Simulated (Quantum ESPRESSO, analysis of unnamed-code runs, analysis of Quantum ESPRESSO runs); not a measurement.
# Substitutional Se in Si: charge-transition level, PBE (Quantum ESPRESSO), part 2 of 6

How near does this set-up come to the measured charge-transition level? Subject: substitutional Se in Si. Set-up: PBE, GBRV 1.5 PBE, 32-site cell, PBE lattice, k: the zone centre alone then 2x2x2 shifted, smearing 0.5 eV, dielectric constants 11.7 and 11.7 (handbook). The model is a cell of 32 host atoms with 1 Si taken out and 1 Se put in. The level is the Fermi energy at which two charge states have equal formation energy, after a correction for the images of the charge.

Quantum ESPRESSO 7.5; PBE, GBRV 1.5 PBE, 32-site cell, PBE lattice, k: the zone centre alone then 2x2x2 shifted, smearing 0.5 eV, dielectric constants 11.7 and 11.7 (handbook).

So far: The structure; Relaxation, charge +2.

## (3) Single point, charge +2

The relaxed structure is kept, and the final numbers are taken at the final level and k-points.

This step: Quantum ESPRESSO plane-wave DFT, PBE, GBRV 1.5 PBE potentials; single point of a defect supercell.

pw.in reads:

```
&CONTROL
  calculation = 'scf'
  prefix = 'pwscf'
  outdir = './tmp'
  pseudo_dir = './pseudo'
  tprnfor = .true.
  disk_io = 'low'
/
&SYSTEM
  ibrav = 0
  nat = 32
  ntyp = 2
  ecutwfc = 45
  ecutrho = 360
  nbnd = 68
  occupations = 'smearing'
  smearing = 'gaussian'
  degauss = 0.03674932
  tot_charge = 2
  nosym = .true.
/
&ELECTRONS
  conv_thr = 3d-08
  electron_maxstep = 100
  mixing_beta = 0.5
/
ATOMIC_SPECIES
Si    28.0850 si_pbe_v1.uspp.F.UPF
Se    78.9710 se_pbe_v1.uspp.F.UPF
CELL_PARAMETERS angstrom
  -5.4682344339    5.4682344339    5.4682344339
   5.4682344339   -5.4682344339    5.4682344339
   5.4682344339    5.4682344339   -5.4682344339
ATOMIC_POSITIONS crystal
Si    -0.0013580399   -0.0016554290    0.4987598989
Si    -0.0046561782    0.2454283223    0.2456020668
[... 1 atom line left out ...]
Si     0.0023261907    0.7487877497    0.7488568208
[... 2 atom lines left out ...]
Si     0.2489430224    0.4987349960    0.7525553368
Si     0.2491827538    0.7528316303    0.4991434558
[... 2 atom lines left out ...]
Se     0.4990007796    0.4986318775    0.4993998727
Si     0.4983338794    0.7524046672    0.2492365762
Si     0.7486125614    0.0024380187    0.7486153436
[... 1 atom line left out ...]
Si     0.7521425698    0.4987063188    0.2491206683
Si     0.7488224533    0.7488396655    0.0026526483
[... 6 atom lines left out ...]
Si     0.2262663398    0.4991760341    0.4990874310
[... 2 atom lines left out ...]
Si     0.4988655965    0.2254381820    0.4990311292
Si     0.4985777130    0.4988749191    0.2266999189
[... 4 atom lines left out ...]
Si     0.7717391698    0.7719900932    0.7719759967
K_POINTS automatic
2 2 2 1 1 1
```

pp_potential.in reads:

```
&INPUTPP
  prefix = 'pwscf'
  outdir = './tmp'
  filplot = 'potential.dat'
  plot_num = 11
/
&PLOT
  nfile = 1
  filepp(1) = 'potential.dat'
  iflag = 3
  output_format = 6
  fileout = 'potential.cube'
/
```

Command:

```console
OMP_NUM_THREADS=1 mpirun -n 4 pw.x -nk 2 -in pw.in > pw.out
OMP_NUM_THREADS=1 mpirun -n 4 pp.x -in pp_potential.in > pp_potential.out
```

Output:

```text
[banner, memory and clock lines left out]
          URL

     bravais-lattice index     =            0
     lattice parameter (alat)  =      17.8981  a.u.
     unit-cell volume          =    4413.6508 (a.u.)^3
     number of atoms/cell      =           32
     number of atomic types    =            2
     number of electrons       =       128.00
     number of Kohn-Sham states=           68
     kinetic-energy cutoff     =      45.0000  Ry
     charge density cutoff     =     360.0000  Ry
     scf convergence threshold =      3.0E-08
     mixing beta               =       0.5000
     number of iterations used =            8  plain     mixing
     Exchange-correlation= SLA  PW   PBE  PBE
                           (   1   4   3   4   0   0   0)

     celldm(1)=  17.898087  celldm(2)=   0.000000  celldm(3)=   0.000000
     celldm(4)=   0.000000  celldm(5)=   0.000000  celldm(6)=   0.000000

     crystal axes: (cart. coord. in units of alat)
               a(1) = (  -0.577350   0.577350   0.577350 )
               a(2) = (   0.577350  -0.577350   0.577350 )
               a(3) = (   0.577350   0.577350  -0.577350 )

     reciprocal axes: (cart. coord. in units 2 pi/alat)
               b(1) = ( -0.000000  0.866025  0.866025 )
               b(2) = (  0.866025 -0.000000  0.866025 )
               b(3) = (  0.866025  0.866025  0.000000 )

     PseudoPot. # 1 for Si read from file:
     si_pbe_v1.uspp.F.UPF
     Pseudo is Ultrasoft + core correction, Zval =  4.0
     Generated by new atomic code, or converted to UPF format
     Using radial grid of  899 points,  6 beta functions with:
                l(1) =   0
                l(2) =   0
                l(3) =   1
                l(4) =   1
                l(5) =   2
                l(6) =   2
     Q(r) pseudized with  8 coefficients,  rinner =    0.900   0.900   0.900
                                                       0.900   0.900

     PseudoPot. # 2 for Se read from file:
     se_pbe_v1.uspp.F.UPF
     Pseudo is Ultrasoft + core correction, Zval =  6.0
     Generated by new atomic code, or converted to UPF format
     Using radial grid of  877 points,  6 beta functions with:
                l(1) =   0
                l(2) =   0
                l(3) =   1
                l(4) =   1
                l(5) =   2
                l(6) =   2
     Q(r) pseudized with  8 coefficients,  rinner =    1.300   1.300   1.300
                                                       1.300   1.300

     atomic species   valence    mass     pseudopotential
     Si                4.00    28.08500     Si( 1.00)
     Se                6.00    78.97100     Se( 1.00)

     No symmetry found

   Cartesian axes

     site n.     atom                  positions (alat units)
         1        Si     tau(   1) = (   0.2877875   0.2881309  -0.2896990  )
         2        Si     tau(   2) = (   0.2861848  -0.0025879  -0.0027886  )
         3        Si     tau(   3) = (   0.2880766  -0.2893438   0.2875385  )
         4        Si     tau(   4) = (   0.8633225   0.0013829   0.0013031  )
         5        Si     tau(   5) = (  -0.0025797   0.2855880  -0.0026146  )
         6        Si     tau(   6) = (  -0.0025734  -0.0025492   0.2856568  )
         7        Si     tau(   7) = (   0.5787055   0.2902706  -0.0028159  )
         8        Si     tau(   8) = (   0.5789624  -0.0026012   0.2903327  )
         9        Si     tau(   9) = (  -0.2893499   0.2886265   0.2877854  )
        10        Si     tau(  10) = (   0.2903942   0.5787058  -0.0030784  )
        11        Se     tau(  11) = (   0.2881157   0.2885416   0.2876548  )
[...]
28        Si     tau(  28) = (   0.1436259  -0.1437123   0.7196451  )
        29        Si     tau(  29) = (  -0.1442507   0.7200577   0.1435235  )
        30        Si     tau(  30) = (  -0.1447542   0.4334835   0.4330716  )
        31        Si     tau(  31) = (  -0.1439150   0.1435257   0.7197746  )
        32        Si     tau(  32) = (   0.4458454   0.4455557   0.4455720  )

     number of k points=     4  Gaussian smearing, width (Ry)=  0.0367
                       cart. coord. in units 2pi/alat
        k(    1) = (   0.4330127   0.4330127   0.4330127), wk =   0.5000000
        k(    2) = (   0.0000000   0.0000000   0.4330127), wk =   0.5000000
        k(    3) = (   0.0000000   0.4330127   0.0000000), wk =   0.5000000
        k(    4) = (  -0.4330127   0.0000000   0.0000000), wk =   0.5000000

     Dense  grid:   509275 G-vectors     FFT dimensions: ( 120, 120, 120)

     Smooth grid:   180313 G-vectors     FFT dimensions: (  80,  80,  80)

     Initial potential from superposition of free atoms

     starting charge     129.9791, renormalised to     128.0000
     Starting wfcs are  128 randomized atomic wfcs

     Self-consistent Calculation

     iteration #  1     ecut=    45.00 Ry     beta= 0.50
     Davidson diagonalization with overlap
     ethr =  1.00E-02,  avg # of iterations =  2.0

     Threshold (ethr) on eigenvalues was too large:
     Diagonalizing with lowered threshold

     Davidson diagonalization with overlap
     ethr =  8.23E-04,  avg # of iterations =  1.8

     total energy              =    -341.87152390 Ry
     estimated scf accuracy    <       1.12975248 Ry

     iteration #  2     ecut=    45.00 Ry     beta= 0.50
     Davidson diagonalization with overlap
     ethr =  8.83E-04,  avg # of iterations =  4.5

     total energy              =    -341.88806771 Ry
     estimated scf accuracy    <       0.38143781 Ry

     iteration #  3     ecut=    45.00 Ry     beta= 0.50
     Davidson diagonalization with overlap
     ethr =  2.98E-04,  avg # of iterations =  7.8

     total energy              =    -341.95361110 Ry
     estimated scf accuracy    <       0.14121046 Ry

     iteration #  4     ecut=    45.00 Ry     beta= 0.50
     Davidson diagonalization with overlap
     ethr =  1.10E-04,  avg # of iterations =  4.0

     total energy              =    -341.96650667 Ry
     estimated scf accuracy    <       0.00430419 Ry

     iteration #  5     ecut=    45.00 Ry     beta= 0.50
     Davidson diagonalization with overlap
     ethr =  3.36E-06,  avg # of iterations =  7.8

     total energy              =    -341.96886564 Ry
     estimated scf accuracy    <       0.00427192 Ry

     iteration #  6     ecut=    45.00 Ry     beta= 0.50
     Davidson diagonalization with overlap
     ethr =  3.34E-06,  avg # of iterations =  2.0

     total energy              =    -341.96901479 Ry
     estimated scf accuracy    <       0.00055360 Ry

     iteration #  7     ecut=    45.00 Ry     beta= 0.50
     Davidson diagonalization with overlap
     ethr =  4.33E-07,  avg # of iterations =  5.0

     total energy              =    -341.96924616 Ry
     estimated scf accuracy    <       0.00019024 Ry

     iteration #  8     ecut=    45.00 Ry     beta= 0.50
     Davidson diagonalization with overlap
     ethr =  1.49E-07,  avg # of iterations =  3.0

     total energy              =    -341.96925270 Ry
     estimated scf accuracy    <       0.00003606 Ry

     iteration #  9     ecut=    45.00 Ry     beta= 0.50
     Davidson diagonalization with overlap
     ethr =  2.82E-08,  avg # of iterations =  5.0

     total energy              =    -341.96926764 Ry
     estimated scf accuracy    <       0.00000338 Ry

     iteration # 10     ecut=    45.00 Ry     beta= 0.50
     Davidson diagonalization with overlap
     ethr =  2.64E-09,  avg # of iterations =  3.8

     total energy              =    -341.96926866 Ry
     estimated scf accuracy    <       0.00000019 Ry

     iteration # 11     ecut=    45.00 Ry     beta= 0.50
     Davidson diagonalization with overlap
     ethr =  1.45E-10,  avg # of iterations =  5.0

     total energy              =    -341.96926877 Ry
     estimated scf accuracy    <       0.00000008 Ry

     iteration # 12     ecut=    45.00 Ry     beta= 0.50
     Davidson diagonalization with overlap
     ethr =  5.96E-11,  avg # of iterations =  2.0

     total energy              =    -341.96926876 Ry
     estimated scf accuracy    <       0.00000005 Ry

     iteration # 13     ecut=    45.00 Ry     beta= 0.50
     Davidson diagonalization with overlap
     ethr =  4.21E-11,  avg # of iterations =  3.2

     End of self-consistent calculation

          k = 0.4330 0.4330 0.4330 ( 22552 PWs)   bands (ev):

    -8.1881  -4.9965  -4.9956  -4.9949  -4.5328  -3.2685  -3.2683  -3.2676
    -3.1205  -3.1199  -3.1188  -3.1067  -3.1058  -3.0026  -3.0014  -3.0011
    -1.4420  -0.4276  -0.4259  -0.4247  -0.2815  -0.2806  -0.2792  -0.2377
    -0.2371  -0.2364  -0.2308  -0.2303   1.8260   1.8270   1.8279   1.8791
     2.2293   2.2301   2.2311   2.5455   2.5460   2.5462   2.5929   2.5935
     2.5970   2.6307   2.6315   2.6323   3.5498   3.5502   3.5510   3.8350
     3.8362   3.8371   3.8884   3.8888   3.9169   3.9706   3.9712   3.9719
     4.9924   4.9941   4.9948   5.3133   5.3139   5.3318   5.3327   5.3339
     6.4187   7.2960   7.2965   7.2982

          k = 0.0000 0.0000 0.4330 ( 22446 PWs)   bands (ev):

    -8.1888  -5.3736  -4.5598  -4.5582  -4.3870  -4.0762  -3.7513  -3.6876
    -3.6872  -3.4237  -3.1103  -2.7792  -2.7783  -2.6352  -2.0819  -1.6710
[...]
6.4813   7.1004   7.6466   7.8494

          k = 0.0000 0.4330 0.0000 ( 22446 PWs)   bands (ev):

[...]
6.4818   7.1008   7.6468   7.8320

          k =-0.4330 0.0000 0.0000 ( 22446 PWs)   bands (ev):

[...]
-0.2479  -0.2270   0.2157   1.4196   1.5456   1.5467   1.7230   1.7243
     1.7446   1.7949   1.9169   2.4008   2.5471   2.5477   2.7725   3.1078
     3.1090   3.1106   3.3492   3.3705   3.4267   3.4275   3.5013   3.5236
     3.5248   3.5912   3.6404   3.6683   3.6695   4.3241   4.4358   4.4367
     4.6151   4.6952   4.7477   4.7658   4.7669   4.8477   5.2188   5.2202
     6.4818   7.1006   7.6466   7.8289

     the Fermi energy is     5.9591 ev

!    total energy              =    -341.96926876 Ry
     estimated scf accuracy    <          2.0E-09 Ry
     smearing contrib. (-TS)   =      -0.01690001 Ry
     internal energy E=F+TS    =    -341.95236876 Ry

     The total energy is F=E-TS. E is the sum of the following terms:
     one-electron contribution =      76.80212973 Ry
     hartree contribution      =      19.51091537 Ry
     xc contribution           =    -161.55873339 Ry
     ewald contribution        =    -276.70668047 Ry

     convergence has been achieved in  13 iterations

     Forces acting on atoms (cartesian axes, Ry/au):

     atom    1 type  1   force =     0.00026114    0.00000135    0.00020005
     atom    2 type  1   force =    -0.00811903    0.00059528    0.00086606
     atom    3 type  1   force =     0.00029389    0.00011548   -0.00003748
     atom    4 type  1   force =    -0.00776906   -0.00040953   -0.00072602
     atom    5 type  1   force =     0.00036915   -0.00744870    0.00043439
     atom    6 type  1   force =     0.00070458    0.00056405   -0.00761412
     atom    7 type  1   force =    -0.00058345    0.00769802    0.00056284
     atom    8 type  1   force =    -0.00090755    0.00070792    0.00766566
     atom    9 type  1   force =    -0.00016979   -0.00059379    0.00002848
     atom   10 type  1   force =     0.00769998   -0.00067140    0.00067301
[...]
atom   28 type  1   force =     0.00204869   -0.01028095    0.01052938
     atom   29 type  1   force =    -0.00986524    0.01040616    0.00203899
     atom   30 type  1   force =    -0.00161709   -0.01027396   -0.01024086
     atom   31 type  1   force =    -0.01016356    0.00233837    0.01036516
     atom   32 type  1   force =    -0.01424265   -0.01380496   -0.01425741

     Total force =     0.075095     Total SCF correction =     0.000079
```

The run converged, but on settings that a careful run would not use, so its numbers are not the defect's.

[end of part 2 of 6]

[Logs are printed without paths, hosts, clocks, repeated set-up lines and the standing remarks that a program may print on its own settings, such as how far it seeks lower states.]

[Hosts, paths, dates, database ids (printed as entryN), source tags and the programs' standing remarks are cut or masked in the printed files.]

[For some hosts the program warned that the k-mesh of the response run may be too coarse for force constants and the static dielectric constant; such warnings are not shown here.]
